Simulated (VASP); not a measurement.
# ZnS: gap at finite temperature by random displaced supercells

ZnS, P6_3mc (no. 186), 4 atoms in the cell. PBEsol, Monte Carlo sampling of harmonic displacements in a supercell; PAW potentials Zn, S (PBE set).

Variation: 12 random structures at 300.0 K, classical statistics; Supercell: 2 × 2 × 1; Temperature of the samples (K): 300.

## Input

INCAR.step1:
```
ALGO     = Normal         # electronic algorithm
EDIFF    = 1E-8           # SCF threshold, eV
EDIFFG   = -0.001         # ionic threshold
EFERMI   = MIDGAP       
ENCUT    = 320            # plane-wave cutoff, eV
GGA      = PS             # functional
IBRION   = 2              # ionic algorithm
ISIF     = 3              # what is computed and relaxed
ISMEAR   = 0              # smearing method
LASPH    = T              # aspherical terms in the spheres
LCHARG   = F              # write CHGCAR
LREAL    = F              # projectors in reciprocal space
LWAVE    = F              # write WAVECAR
NELM     = 100            # most SCF steps
NSW      = 60             # ionic steps
PREC     = Accurate       # precision mode
SIGMA    = 0.01           # smearing width, eV
```

INCAR.step2, as INCAR.step1 but for:
```
- EDIFF = 1E-8
- EDIFFG = -0.001
- IBRION = 2
- ISIF = 3
- NSW = 60
+ EDIFF = 1E-6
+ IBRION = 6
+ KPAR = 2
+ NFREE = 2
+ NSW = 1
+ PHON_LBOSE = F
+ PHON_LMC = T
+ PHON_NSTRUCT = 12
+ POTIM = 0.015
+ TEBEG = 300.0
```

INCAR.step3:
```
ALGO     = Normal         # electronic algorithm
EDIFF    = 1E-6           # SCF threshold, eV
EFERMI   = MIDGAP       
ENCUT    = 320            # plane-wave cutoff, eV
GGA      = PS             # functional
ISMEAR   = 0              # smearing method
LASPH    = T              # aspherical terms in the spheres
LCHARG   = F              # write CHGCAR
LREAL    = Auto         
LWAVE    = F              # write WAVECAR
NBANDS   = 96             # bands
NCORE    = 2            
NELM     = 100            # most SCF steps
PREC     = Normal         # precision mode
SIGMA    = 0.01           # smearing width, eV
```

KPOINTS.step1:
```
k-points
0
Gamma
  9 9 5
```

KPOINTS.step2:
```
Automatic mesh
0
Gamma
  2 2 2
  0 0 0
```

POSCAR.step1:
```
ZnS
1.0
    3.8110000000      0.0000000000      0.0000000000
   -1.9055000000      3.3004228138      0.0000000000
    0.0000000000      0.0000000000      6.2340000000
Zn S
2 2
Direct
    0.6666666667      0.3333333333      0.5000000000
    0.3333333333      0.6666666667      0.0000000000
    0.6666666667      0.3333333333      0.8850000000
    0.3333333333      0.6666666667      0.3850000000
```

POSCAR.step2:
```
Zn S
 1.0000000000000000
     7.5642959080424594    0.0000000000000000    0.0000000000000000
    -3.7821479540212297    6.5508724180634772    0.0000000000000000
     0.0000000000000000    0.0000000000000000    6.2103006874943967
 Zn  S
   8   8
Direct
  0.3333333333500015  0.1666666666499985  0.5054783651928579
  0.3333333333500015  0.6666666666499985  0.5054783651928579
  0.8333333333500017  0.1666666666499985  0.5054783651928579
  0.8333333333500017  0.6666666666499985  0.5054783651928579
  0.1666666666499985  0.3333333333500015  0.0054783651928580
  0.1666666666499985  0.8333333333500015  0.0054783651928580
  0.6666666666499985  0.3333333333500015  0.0054783651928580
  0.6666666666499985  0.8333333333500015  0.0054783651928580
  0.3333333333500015  0.1666666666499985  0.8795216348071401
  0.3333333333500015  0.6666666666499985  0.8795216348071401
  0.8333333333500017  0.1666666666499985  0.8795216348071401
  0.8333333333500017  0.6666666666499985  0.8795216348071401
  0.1666666666499985  0.3333333333500015  0.3795216348071400
  0.1666666666499985  0.8333333333500015  0.3795216348071400
  0.6666666666499985  0.3333333333500015  0.3795216348071400
  0.6666666666499985  0.8333333333500015  0.3795216348071400
```

Commands (each step's output is kept before the next begins; the step before writes the POSCAR.T files):
```
cat potpaw_PBE.64/Zn/POTCAR potpaw_PBE.64/S/POTCAR > POTCAR
cp INCAR.step1 INCAR
cp KPOINTS.step1 KPOINTS
cp POSCAR.step1 POSCAR
mpirun -np 8 vasp_std > vasp.out
cp CONTCAR POSCAR
cp INCAR.step2 INCAR
cp KPOINTS.step2 KPOINTS
cp POSCAR.step2 POSCAR
mpirun -np 8 vasp_std > vasp.out
cp INCAR.step3 INCAR
mpirun -np 8 vasp_std > vasp.out
cp POSCAR.T=300.10 POSCAR
mpirun -np 8 vasp_std > vasp.out
cp POSCAR.T=300.1 POSCAR
mpirun -np 8 vasp_std > vasp.out
cp POSCAR.T=300.11 POSCAR
mpirun -np 8 vasp_std > vasp.out
cp POSCAR.T=300.12 POSCAR
mpirun -np 8 vasp_std > vasp.out
cp POSCAR.T=300.2 POSCAR
mpirun -np 8 vasp_std > vasp.out
cp POSCAR.T=300.3 POSCAR
mpirun -np 8 vasp_std > vasp.out
cp POSCAR.T=300.4 POSCAR
mpirun -np 8 vasp_std > vasp.out
cp POSCAR.T=300.5 POSCAR
mpirun -np 8 vasp_std > vasp.out
cp POSCAR.T=300.6 POSCAR
mpirun -np 8 vasp_std > vasp.out
cp POSCAR.T=300.7 POSCAR
mpirun -np 8 vasp_std > vasp.out
cp POSCAR.T=300.8 POSCAR
mpirun -np 8 vasp_std > vasp.out
cp POSCAR.T=300.9 POSCAR
mpirun -np 8 vasp_std > vasp.out
```

## Result

- Mean change of the gap (meV): -67
- Standard error (meV): 6

Gap at the supercell's Gamma point:

| sample | averaged edges (eV) | extreme levels (eV) | change (meV) |
|---|---|---|---|
| 1 | 2.076 | 2.060 | -70.6 |
| 2 | 2.102 | 2.073 | -45.3 |
| 3 | 2.067 | 2.053 | -79.3 |
| 4 | 2.086 | 2.064 | -61.3 |
| 5 | 2.075 | 2.046 | -71.7 |
| 6 | 2.083 | 2.061 | -63.7 |
| 7 | 2.066 | 2.010 | -81.1 |
| 8 | 2.056 | 2.019 | -90.5 |
| 9 | 2.115 | 2.085 | -31.3 |
| 10 | 2.048 | 2.025 | -98.8 |
| 11 | 2.068 | 2.029 | -78.8 |
| 12 | 2.119 | 2.099 | -28.3 |

Limits: The shift is that of supercells of 16 atoms and isn't converged in their size; A dozen random samples leave the standard error given; the gap is that between states which the supercell folds onto Gamma, and can miss the true band edges; in this polar crystal the coupling to long waves, often the larger part of the shift, is missing.

VASP 6.6.1 took 211 s on 8 cores (AMD EPYC 9R45 (Zen 5)), a shared host.
